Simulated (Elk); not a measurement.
## Core levels through a slab: Pt (100), 4 layers

The slab, cut from the fcc crystal, was relaxed on PAW files and then solved with all electrons:

```xyz
4
Lattice="2.8080 0.0000 0.0000 0.0000 2.8080 0.0000 0.0000 0.0000 18.9567" Properties=species:S:1:pos:R:3 pbc="T T T"
Pt    0.7020    0.7020    6.5679
Pt    2.1060    2.1060    8.4987
Pt    0.7020    0.7020   10.4580
Pt    2.1060    2.1060   12.3888
```

All numbers are PBE results (scalar-relativistic) from Elk 11.2.3 (with local patches), with a Γ-centred 10×10×1 k mesh, Fermi–Dirac smearing of 0.08 eV, R·Kmax = 7, lmax = 8, sphere radii Pt 2.51 bohr, no spin polarisation. Methods: all-electron APW+lo with Dirac cores.

Spin–orbit coupling is left out of the bands (the Dirac cores keep it), which matters for the heavy atoms. Elk's basis wasn't converged run by run.

Kohn–Sham Pt 4f7/2 levels count as depth below the Fermi level.

```
atom  height (Å)  level (eV)  sphere charge (e)
 Pt1        0.00       64.89             76.375
 Pt2        1.93       65.58             76.498
```

**Question.** What work function follows from the Coulomb potential in the vacuum?

**Answer.** 5.78 eV.

**Question.** With half a 4f7/2 hole on the outer or on the middle atom of every cell, what is the shift of the outer atom?

**Answer.** -0.68 eV (transition-state eigenvalues; 70.12 against 70.81 eV), where the ground-state levels alone give -0.69 eV. The difference, +0.01 eV, is the final state's part, for a whole layer of holes, and lies within the error of the set-up. The hole is shared by both spins, which puts the absolute values above those of a spin-polarised hole, and the one-sided hole has no dipole correction.

Cost: 4 timed runs behind this (inputs of 2 to 4 atoms) took 9.6 to 73 s of wall time each, on 2 threads of Arm Neoverse V1. Launch command: `OMP_NUM_THREADS=2 elk`. The hosts were shared, so the times are rough.
